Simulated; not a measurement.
## Energy, volume and coordination in GeI

The calculation used an electronic-structure code, DFT PBE, scalar-relativistic, plane waves, PAW. All cells share a 420 eV cutoff and Γ-centred k meshes spaced at most about 0.3 Å⁻¹ (about 0.25 or finer for metals, 2π included). No spin polarisation.

Temperature and zero-point effects are left out. Rows are sorted by volume; energies count from the lowest form computed. Coordination counts I atoms around Ge (those within 1.25 times the shortest such distance or 1.15 times the sum of covalent radii; the shortest distance is added where it is long for a bond).

```tsv
row	form	source	atoms	coordination	V (Å³/atom)	gap on mesh (eV)	ΔE (meV/atom)
1	caesium chloride type, Pm-3m	invented	2	Ge 8 from 3.3 Å	27.2	0	349
2	tungsten carbide type, P-6m2	invented	2	Ge 6 from 3.2 Å	29.4	0	304
3	R-3m	invented	2	Ge 6 from 3.2 Å	29.5	0	269
4	rock salt type, Fm-3m	invented	2	Ge 6 from 3.2 Å	31.4	0	?
5	Cmcm	invented	4	Ge 2	39.8	0	0
```

The cell of row 4:

```cif
data_structure
_symmetry_space_group_name_H-M 'P 1'
_symmetry_Int_Tables_number 1
_cell_length_a 4.4604
_cell_length_b 4.4604
_cell_length_c 4.4604
_cell_angle_alpha 60.000
_cell_angle_beta 60.000
_cell_angle_gamma 60.000
_cell_volume 62.75
loop_
_atom_site_label
_atom_site_type_symbol
_atom_site_fract_x
_atom_site_fract_y
_atom_site_fract_z
_atom_site_occupancy
Ge1 Ge 0.00000 0.00000 0.00000 1
I1 I 0.50000 0.50000 0.50000 1
```

Question: Estimate the missing energy, and say where the row ranks.

Answer: 0.35 eV/atom, which puts it level, within the accuracy, with row 1, the highest in the table. Counting I atoms around Ge, row 4 has Ge 6 from 3.2 Å and the lowest form (row 5) has Ge 2.

An observed structure of this formula, if there is one, may be missing.

The k mesh leaves some 4 meV/atom of noise in the energy of each metallic cell. No dispersion correction is applied, so the spacing and binding between layers, chains or molecules are poorly described (Cmcm), and this can change margins and order among such cells. Spin–orbit coupling, which can matter for I, is left out. In R-3m, P-6m2, Pm-3m, Fm-3m an odd number of electrons in the primitive cell allows no gap without spin; a larger cell or a magnetic state could open one. Cells relaxed within their symmetry can be saddle points. Some structure types and database cells were kept out of the candidates from the start, so a known form may be missing.
